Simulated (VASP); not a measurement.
# Zn (an interface model) in VASP: single point with PBE

Aim: the single point of Zn (an interface model) with PBE.

Everything below comes from runs of VASP 6.6.1. Logs are shortened: lines on timing, memory, paths and dates and some standing lists are left out, and cuts for length are marked.

## (1) The structure

The cell holds a interface, 8 atoms: a = 2.686 Å, b = 2.686 Å, c = 19.683 Å, α = 90.00°, β = 90.00°, γ = 120.00°.

The cell was built by a generator and needn't be a form met in nature.

## (2) Single point, PBE

INCAR

```
SYSTEM = Zn
PREC = Accurate
ENCUT = 520
EDIFF = 1E-6
ISMEAR = 1
SIGMA = 0.1
LREAL = .False.
LASPH = .True.
NELM = 80
ALGO = Fast
ISIF = 2
LWAVE = .False.
LCHARG = .True.
GGA = PE
LVHAR = .True.
NBANDS = 58
KPAR = 2
```

KPOINTS

```
regular mesh
0
Gamma
  20 20 4
  0 0 0
```

POSCAR

```
Zn
1.0
    2.6859310000      0.0000000000      0.0000000000
   -1.3429655000      2.3260845200      0.0000000000
    0.0000000000      0.0000000000     19.6831584900
Zn
8
Direct
    0.0000000000      0.0000000000      0.0000000000
    0.3333330000      0.6666670000      0.1250000000
    0.0000000000      0.0000000000      0.2500000000
    0.3333330000      0.6666670000      0.3750000000
    0.6666670000      0.3333330000      0.5000000000
    0.3333330000      0.6666670000      0.6250000000
    0.6666670000      0.3333330000      0.7500000000
    0.3333330000      0.6666670000      0.8750000000
```

Potentials or basis: VASP PAW PBE potentials, release 64 (Zn).

Started as:

```console
$ cat potpaw_PBE.64/Zn/POTCAR > POTCAR
$ mpirun -np 2 vasp_std > vasp.out
```

OUTCAR:

```text
SYSTEM = Zn
   PREC = Accurate
   ENCUT = 520
   EDIFF = 1E-6
   ISMEAR = 1
   LREAL = .False.
   LASPH = .True.
   NELM = 80
   ISIF = 2
   GGA = PE

 ion  position               nearest neighbor table
   1  0.000  0.000  0.000-   2 2.91   8 2.91   2 2.91   8 2.91   2 2.91   8 2.91
   2  0.333  0.667  0.125-   1 2.91   3 2.91   1 2.91   3 2.91   1 2.91   3 2.91
   3  0.000  0.000  0.250-   2 2.91   4 2.91   2 2.91   4 2.91   2 2.91   4 2.91
   4  0.333  0.667  0.375-   3 2.91   5 2.91   5 2.91   3 2.91   3 2.91   5 2.91
   5  0.667  0.333  0.500-   4 2.91   6 2.91   4 2.91   6 2.91   4 2.91   6 2.91
   6  0.333  0.667  0.625-   5 2.91   7 2.91   5 2.91   7 2.91   5 2.91   7 2.91
   7  0.667  0.333  0.750-   6 2.91   8 2.91   6 2.91   8 2.91   6 2.91   8 2.91
   8  0.333  0.667  0.875-   1 2.91   7 2.91   7 2.91   1 2.91   1 2.91   7 2.91

  LATTYP: Found a hexagonal cell.
 ALAT       =     2.6859310000
 C/A-ratio  =     7.3282442810

  Lattice vectors:

 A1 = (   2.6859310000,   0.0000000000,   0.0000000000)
 A2 = (  -1.3429655000,   2.3260845200,   0.0000000000)
 A3 = (   0.0000000000,   0.0000000000,  19.6831584900)

Analysis of symmetry for initial positions (statically):
=====================================================================
 Subroutine PRICEL returns:
 Original cell was already a primitive cell.

 Routine SETGRP: Setting up the symmetry group for a
 hexagonal supercell.

 Subroutine GETGRP returns: Found 24 space group operations
 (whereof  6 operations were pure point group operations)
 out of a pool of 24 trial point group operations.

The static configuration has the point symmetry C_3v.
 The point group associated with its full space group is D_6h.

Analysis of symmetry for dynamics (positions and initial velocities):
=====================================================================
 Subroutine PRICEL returns:
 Original cell was already a primitive cell.

 Routine SETGRP: Setting up the symmetry group for a
 hexagonal supercell.

 Subroutine GETGRP returns: Found 24 space group operations
 (whereof  6 operations were pure point group operations)
 out of a pool of 24 trial point group operations.

The dynamic configuration has the point symmetry C_3v.
 The point group associated with its full space group is D_6h.

 Subroutine INISYM returns: Found 24 space group operations
 (whereof  6 operations are pure point group operations),
 and found     1 'primitive' translations

----------------------------------------------------------------------------------------

                                     Primitive cell

  volume of cell :     122.9745

  direct lattice vectors                    reciprocal lattice vectors
     2.685931000  0.000000000  0.000000000     0.372310383  0.214953496  0.000000000
    -1.342965500  2.326084520  0.000000000     0.000000000  0.429906992  0.000000000
     0.000000000  0.000000000 19.683158490     0.000000000  0.000000000  0.050804854

  length of vectors
     2.685931000  2.685931036 19.683158490     0.429906998  0.429906992  0.050804854

  position of ions in fractional coordinates (direct lattice)
     0.000000000  0.000000000  0.000000000
     0.333333000  0.666667000  0.125000000
     0.000000000  0.000000000  0.250000000
     0.333333000  0.666667000  0.375000000
     0.666667000  0.333333000  0.500000000
     0.333333000  0.666667000  0.625000000
     0.666667000  0.333333000  0.750000000
     0.333333000  0.666667000  0.875000000

  ion indices of the primitive-cell ions
   primitive index   ion index
                 1           1
                 2           2
                 3           3
                 4           4
                 5           5
                 6           6
                 7           7
                 8           8

----------------------------------------------------------------------------------------

 KPOINTS: regular mesh

Automatic generation of k-mesh.
 Grid dimensions read from file:
 generate k-points for:   20   20    4

 Generating k-lattice:

  Cartesian coordinates                     Fractional coordinates (reciprocal lattice)
     0.018615519  0.010747675  0.000000000     0.050000000  0.000000000  0.000000000
     0.000000000  0.021495350  0.000000000     0.000000000  0.050000000  0.000000000
     0.000000000  0.000000000  0.012701214     0.000000000  0.000000000  0.250000000

  Length of vectors
     0.021495350  0.021495350  0.012701214

  Shift w.r.t. Gamma in fractional coordinates (k-lattice)
     0.000000000  0.000000000  0.000000000

 Subroutine IBZKPT returns following result:
 ===========================================

 Found    132 irreducible k-points:

 Following reciprocal coordinates:
            Coordinates               Weight
  0.000000  0.000000  0.000000      1.000000
  0.050000 -0.000000  0.000000      6.000000
  0.100000 -0.000000  0.000000      6.000000
  0.150000  0.000000  0.000000      6.000000
  0.200000 -0.000000  0.000000      6.000000
  0.250000 -0.000000  0.000000      6.000000
[... 16 lines left out ...]
  0.200000  0.100000  0.000000     12.000000
  0.250000  0.100000  0.000000     12.000000
 [... further k-points ...]
   k-points           NKPTS =    132   k-points in BZ     NKDIM =    132   number of bands    NBANDS=     58
   number of dos      NEDOS =    301   number of ions     NIONS =      8
   total plane-waves  NPLWV =  60000
   dimension x,y,z NGX =    20 NGY =   20 NGZ =  150
   dimension x,y,z NGXF=    40 NGYF=   40 NGZF=  300
   ions per type =               8
   NGX,Y,Z   is equivalent  to a cutoff of  12.38, 12.38, 12.67 a.u.
   NGXF,Y,Z  is equivalent  to a cutoff of  24.76, 24.76, 25.34 a.u.
 SYSTEM =  Zn
   PREC   = accura    normal or accurate (medium, high low for compatibility)
   ISTART =      0    job   : 0-new  1-cont  2-samecut
   ICHARG =      2    charge: 1-file 2-atom 10-const
   ISPIN  =      1    spin polarized calculation?
   LNONCOLLINEAR =      F non collinear calculations
   LSORBIT =      F    spin-orbit coupling
   LASPH  =      T    aspherical Exc in radial PAW
   ENCUT  =  520.0 eV  38.22 Ry    6.18 a.u.   4.99  4.99 36.60*2*pi/ulx,y,z
   NELM   =     80;   NELMIN=  2; NELMDL= -5     # of ELM steps
   EDIFF  = 0.1E-05   stopping-criterion for ELM
   LREAL  =      F    real-space projection
   EDIFFG = 0.1E-04   stopping-criterion for IOM
   NSW    =      0    number of steps for IOM
   IBRION =     -1    ionic relax: 0-MD 1-quasi-New 2-CG
   NFREE  =      0    steps in history (QN), initial steepest desc. (CG)
   ISIF   =      2    stress and relaxation
   ISYM   =      2    0-nonsym 1-usesym 2-fastsym
   POTIM  = 0.5000    time-step for ionic-motion
   TEBEG  =    0.0;   TEEND  =   0.0 temperature during run
   PSTRESS=    0.0 pullay stress
   NELECT =      96.0000    total number of electrons
   NUPDOWN=      -1.0000    fix difference up-down
   EMIN   =  10.00;   EMAX   =-10.00  energy-range for DOS
   EFERMI =   0.00;   METHOD = LEGACY
   ISMEAR =     1;   SIGMA  =   0.10  broadening in eV -4-tet -1-fermi 0-gaus
   EFERMI_NEDOS =   21; number of points for ismear=-14 and -15
   IALGO  =     68    algorithm
   IMIX   =      4    mixing-type and parameters
     AMIX     =   0.40;   BMIX     =  1.00
     AMIX_MAG =   1.60;   BMIX_MAG =  1.00
  volume/ion in A,a.u.               =      15.37       103.73
  Fermi-wavevector in a.u.,A,eV,Ry     =   1.507394  2.848562 30.915668  2.272238
  Thomas-Fermi vector in A             =   2.617986
   LORBIT       =      0    0 simple, 1 ext, 2 COOP (PROOUT), +10 PAW based schemes
   GGA     = PE    functional components
   LHFCALC =     F    Hartree Fock is set to
   AEXX    =    0.0000 exact exchange contribution
   IVDW    =     0    specifies the selected vdW correction
   LEPSILON=     F    determine dielectric tensor
   LRPA    =     F    only Hartree local field effects (RPA)
 non-spin polarized calculation
 RMM-DIIS sequential band-by-band and
 Methfessel and Paxton  Order N= 1 SIGMA  =   0.10
  energy-cutoff  :      520.00
  volume of cell :      122.97
 maximum number of plane-waves:      3369
 NGX is ok and might be reduce to    20
   NGX =  9   NGY =  9   NGZ = 73

 number of electron      95.9999978 magnetization

 Free energy of the ion-electron system (eV)
  ---------------------------------------------------
  ext. energy  EPLUGINS =         0.00000000
  ---------------------------------------------------
  free energy    TOTEN  =        -8.79195218 eV

  energy without entropy =       -8.79073830  energy(sigma->0) =       -8.79154755

 E-fermi :   3.0436     XC(G=0): -11.4995

 val. band max:        3.0433974283   @ k =   0.3000   0.3000   0.2500
 cond. band min:       3.0554801343   @ k =   0.2000   0.0500   0.5000
 fundamental gap:      0.0120827060
 Fermi energy:         3.0436206223

 k-point     1 :       0.0000    0.0000    0.0000
  band No.  band energies     occupation
      1      -7.2761      2.00000
      2      -6.9010      2.00000
      3      -6.8977      2.00000
      4      -5.9872      2.00000
      5      -5.9861      2.00000
      6      -5.5382      2.00000
[... 50 lines left out ...]
     57      20.2215      0.00000
     58      20.4498      0.00000

 k-point     2 :       0.0500   -0.0000    0.0000
  band No.  band energies     occupation
      1      -7.2031      2.00000
      2      -6.8294      2.00000
      3      -6.8262      2.00000
      4      -5.9260      2.00000
      5      -5.9248      2.00000
      6      -5.5011      2.00000
[... 50 lines left out ...]
     57      18.6576      0.00000
     58      19.0069      0.00000

 k-point     3 :       0.1000   -0.0000    0.0000
  band No.  band energies     occupation
      1      -6.9863      2.00000
      2      -6.6178      2.00000
      3      -6.6146      2.00000
      4      -5.7506      2.00000
      5      -5.7494      2.00000
      6      -5.3980      2.00000
[... 1216 lines left out ...]
      3      -5.3123      2.00000
      4      -5.0538      2.00000
      5      -5.0447      2.00000
      6      -5.0377      2.00000
[... 50 lines left out ...]
     57      11.3860      0.00000
     58      11.4046      0.00000

 k-point    24 :       0.2500    0.1000    0.0000
  band No.  band energies     occupation
      1      -5.2098      2.00000
      2      -5.1766      2.00000
      3      -5.1601      2.00000
      4      -5.0870      2.00000
      5      -5.0810      2.00000
      6      -5.0725      2.00000
[... 50 lines left out ...]
     57      10.3547      0.00000
     58      10.4117      0.00000

 [... further k-points ...]

------------------------ aborting loop because EDIFF is reached ----------------------------------------

  FORCE on cell =-STRESS in cart. coord.  units (eV):
  Direction    XX          YY          ZZ          XY          YZ          ZX
  --------------------------------------------------------------------------------------
  -------------------------------------------------------------------------------------
  Total       -0.9244585     -0.9244585     -0.0380544      0.0000000      0.0000000      0.0000000
  in kB      -12.0443359    -12.0443364     -0.4957927      0.0000000      0.0000000      0.0000000
  external PRESSURE =      -8.1948217 kB  Pullay stress =       0.0000000 kB

 VOLUME and BASIS-vectors are now :
 -----------------------------------------------------------------------------
  energy-cutoff  :      520.00
  volume of cell :      122.97
      direct lattice vectors                 reciprocal lattice vectors
     2.685931000  0.000000000  0.000000000     0.372310383  0.214953496  0.000000000
    -1.342965500  2.326084520  0.000000000     0.000000000  0.429906992  0.000000000
     0.000000000  0.000000000 19.683158490     0.000000000  0.000000000  0.050804854

 POSITION                                       TOTAL-FORCE (eV/Angst)
 -----------------------------------------------------------------------------------
      0.00000      0.00000      0.00000        -0.000000      0.000000      0.022799
     -0.00000      1.55072      2.46039        -0.000000      0.000000     -0.000000
      0.00000      0.00000      4.92079        -0.000000      0.000000     -0.022799
     -0.00000      1.55072      7.38118         0.000000      0.000000     -0.000000
      1.34297      0.77536      9.84158         0.000000     -0.000000      0.022799
     -0.00000      1.55072     12.30197         0.000000     -0.000000     -0.000000
      1.34297      0.77536     14.76237         0.000000     -0.000000     -0.022799
     -0.00000      1.55072     17.22276        -0.000000      0.000000     -0.000000
 -----------------------------------------------------------------------------------
    total drift:                                0.000295     -0.000170      0.000000

  FREE ENERGIE OF THE ION-ELECTRON SYSTEM (eV)
  ---------------------------------------------------
  free  energy   TOTEN  =        -8.7919521796 eV

  energy  without entropy=       -8.7907382997  energy(sigma->0) =       -8.79154755
```

Run time: 4.2 min. Hardware: 2 MPI ranks of Intel Xeon Platinum 8559C (Emerald Rapids), shared host; peak memory 0.66 GiB.

Results:

| Item | Value |
| --- | --- |
| Free energy | -8.7920 eV |
| Pressure | -0.8 GPa |
| Largest force | 0.023 eV/Å |
| Band gap on the k mesh | none (metal or under the smearing width) |

Forces in eV/Å, atoms in the order of the input:
```
Zn   0.000  0.000  0.023
Zn   0.000  0.000  0.000
Zn   0.000  0.000 -0.023
Zn   0.000  0.000  0.000
Zn   0.000  0.000  0.023
Zn   0.000  0.000  0.000
Zn   0.000  0.000 -0.023
Zn   0.000  0.000  0.000
```

Levels at points of the mesh, in eV from the Fermi level:
| k point | band 44 | band 45 | band 46 | band 47 | band 48 | band 49 | band 50 | band 51 | band 52 | band 53 |
| --- | --- | --- | --- | --- | --- | --- | --- | --- | --- | --- |
| (0.00, 0.00, 0.00) | -7.08 | -7.08 | -6.03 | -6.03 | -3.53 | -2.90 | 0.44 | 0.44 | 4.80 | 4.80 |
| (0.50, 0.00, 0.00) | -2.23 | -2.16 | -2.05 | -1.81 | -1.65 | -0.12 | -0.09 | 1.19 | 1.21 | 1.22 |
| (0.00, 0.00, 0.50) | -7.09 | -7.01 | -7.01 | -4.76 | -4.76 | -1.46 | -1.46 | 2.53 | 2.53 | 7.22 |
| (0.50, 0.00, 0.50) | -2.34 | -2.07 | -2.07 | -1.77 | -1.77 | 0.06 | 0.06 | 0.61 | 0.61 | 1.93 |
